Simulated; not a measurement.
The cell is a free-standing honeycomb monolayer of TlF; cell and atoms were relaxed with r2SCAN. In-plane lattice: a = 3.901 Å, b = 3.901 Å, γ = 120.0°; thickness between the outer nuclei 0.98 Å. Tl has 3 F at 2.46 Å; F has 3 Tl at 2.46 Å.

5 runs of a PAW code on this cell differ in the functional (and in the settings that go with it). Levels are in eV from each run's valence top; v1 is the last filled band, c1 the first empty one.

Run A, mean stress -1.0 N/m (compression positive):
```
point     v5     v3     v1    c1    c2    c3
    Γ  -8.95  -1.99  -1.24  3.13  5.53  6.33
    M  -8.85  -2.33  -0.23  3.39  5.62  8.01
    K  -8.81  -2.76   0.00  4.36  5.08  6.01
```

Run B, mean stress +0.4 N/m (compression positive):
```
point      v5     v3     v1    c1    c2    c3
    Γ  -10.27  -2.77  -1.76  3.99  5.88  6.71
    M  -10.18  -3.10  -0.28  4.34  6.65  8.60
    K  -10.14  -3.49   0.00  5.35  6.12  7.11
```

Run C, mean stress +0.8 N/m (compression positive):
```
point     v5     v3     v1    c1    c2    c3
    Γ  -9.07  -2.01  -1.26  3.11  5.21  6.02
    M  -8.98  -2.34  -0.23  3.48  5.62  7.84
    K  -8.94  -2.75   0.00  4.45  5.16  6.02
```

Run D, mean stress 0.0 N/m (compression positive):
```
point     v5     v3     v1    c1    c2    c3
    Γ  -9.39  -2.15  -1.34  3.63  5.71  6.60
    M  -9.30  -2.47  -0.23  3.91  6.16  8.58
    K  -9.24  -2.87   0.00  4.88  5.68  6.55
```

Run E, mean stress +0.4 N/m (compression positive):
```
point      v5     v3     v1    c1    c2    c3
    Γ  -10.30  -2.81  -1.81  4.70  6.33  7.21
    M  -10.22  -3.14  -0.28  5.04  7.38  9.19
    K  -10.18  -3.54   0.00  6.06  6.84  7.84
```

Q: Match the runs to LDA, PBE, r2SCAN, HSE06, PBE0.

A: A is LDA, B is HSE06, C is PBE, D is r2SCAN, E is PBE0. In order of the gap: PBE 3.11, LDA 3.13, r2SCAN 3.63, HSE06 3.99, PBE0 4.70 eV. The stress vanishes for r2SCAN, which relaxed the cell.

The calculation is spin-unpolarised, and the structure need not be a phase that has been made.

Spin-orbit coupling is left out; in compounds of Pb, Bi, Tl or Hg it can lower a gap by up to about 1 eV, split its edges or invert the bands.

The program warns that its thresholds are loose for a hybrid's stress.

The meshes of the hybrids are coarse, so their gaps aren't converged to the digits shown.

Wall times with 2 atoms in the input: LDA single point, 5.5 s on 2 threads; PBE band structure, 6.9 s on 2 threads; r2SCAN single point, 15 s on 2 threads; r2SCAN relaxation, 35 s on one NVIDIA H100 GPU, with 2 threads; PBE0 single point, 78 s on one NVIDIA H100 GPU, with 2 threads; PBE relaxation, 80 s on one NVIDIA H100 GPU, with 2 threads; HSE06 single point, 86 s on one NVIDIA H100 GPU, with 2 threads. They ran on 2 threads of AMD EPYC 7R13 (Zen 3), plus one NVIDIA H100 GPU for 4 of the runs. The times give a sense of scale, and aren't a controlled comparison. The hosts were shared, so the times are rough. The program was a development build.
